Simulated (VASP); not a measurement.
A run of VASP 6.6.1 is set up as follows.

The input INCAR:

```
PREC = Accurate
ENCUT = 520
EDIFF = 1E-7
ISMEAR = 0
SIGMA = 0.1
LREAL = F
LASPH = T
NELM = 120
ALGO = Normal
ISIF = 3
LWAVE = F
LCHARG = F
GGA = PE
IBRION = 2
NSW = 60
EDIFFG = -0.005
POTIM = 0.3
KPAR = 4
```

File KPOINTS:

```
regular mesh
0
Gamma
  10 6 6
```

File POSCAR:

```
Zn2SnN2                                 
1.0
    3.1586876516      0.0000000000      0.0000000000
    0.0000000000      5.2375722806      0.0000000000
    0.0000000000      0.0000000000      5.8092639519
  Zn              Sn              N             
     2     1     2
Direct
     1.0000000000000000    0.2282297783083085    0.5000000000000000
     0.0000000000000000    0.7717702216916914    0.5000000000000000
     0.5000000000000000    0.5000000000000000    0.0000000000000000
     0.0000000000000000    0.5000000000000000    0.2444231739624385
     0.0000000000000000    0.5000000000000000    0.7555768260375614
```

Potentials or basis: VASP PAW PBE potentials, release 64 (Zn, Sn_d, N).

Run with:

```console
$ cat potpaw_PBE.64/Zn/POTCAR potpaw_PBE.64/Sn_d/POTCAR potpaw_PBE.64/N/POTCAR > POTCAR
$ mpirun -np 4 vasp_std > vasp.out
```

(1) Estimate the band gap on the k mesh.

## Answers

(1) none (metal or under the smearing width).

Caveat: the relaxation stopped at its first step, so nothing moved.

The PBE cell relaxation behind this (5 atoms in its input) took 33 s (wall time) on 4 MPI ranks of Intel Xeon 6975P-C (Granite Rapids). The host was shared with other jobs.
